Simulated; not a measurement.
# ErN: the cost of one run

Method: DFT PBE, scalar-relativistic, plane waves, PAW; 4f electrons in the core of a trivalent norm-conserving potential, unless a step names another level.

3 further runs of the same task are left out: 1 that didn't finish, 2 set aside as unsound or not needed. Runs told in other sessions of the task aren't counted.

**1. The starting structure**

The structure is cubic, space group Fm-3m (No. 225). The conventional cell has a = 4.832 Å, b = 4.832 Å, c = 4.832 Å, α = 90.00°, β = 90.00°, γ = 90.00°. Around Er (site symmetry m-3m) lie 6 N at 2.42 Å. Around N (site symmetry m-3m) lie 6 Er at 2.42 Å.

Coordinates:

```xyz
2
Lattice="0.0000 2.4159 2.4159 2.4159 0.0000 2.4159 2.4159 2.4159 0.0000" Properties=species:S:1:pos:R:3 pbc="T T T"
Er    0.0000    0.0000    0.0000
N     2.4159    2.4159    2.4159
```

It came out lowest among 11 distinct ends of the trial cells. At a tolerance of 0.02 Å it has space group Fm-3m (No. 225).

**2. A stricter relaxation, on the response runs' mesh and smearing**

File input.yaml:

```yaml
crystal:
  lattice:
    - [0.0, 2.4158683527, 2.4158683527]
    - [2.4158683527, 0.0, 2.4158683527]
    - [2.4158683527, 2.4158683527, 0.0]
  atoms:
    - { symbol: Er, position: [0.0, 0.0, 0.0] }
    - { symbol: "N", position: [0.5, 0.5, 0.5] }
basis:
  ecutwfc: 770
kpoints:
  mp_grid: { grid: [12, 12, 12] }
hamiltonian:
  xc: pbe
  pseudopotentials:
    kind: paw
    paw: { Er: "pseudopotentials/pbe/nc/lanthanide_3plus/Er.nc.paw" }
scf:
  occupations: { method: gaussian, width: 0.01 }
output:
  forces: true
  stress: true
  eigenvalues: true
relax:
  adjacent_minimum: "off"
  f_tol: 0.001
  max_steps: 60
  cell: { stress_tol: 0.01 }
```

Run with:

```
dft run input.yaml --threads 3 --pin off --max-ram 8448MiB --backend cpu --events-out ev --progress --plain --runs-dir out
```

What time and memory should one allow on 3 threads of Arm Neoverse V2, shared host?

About 2.4 s, with a peak of 0.34 GiB.
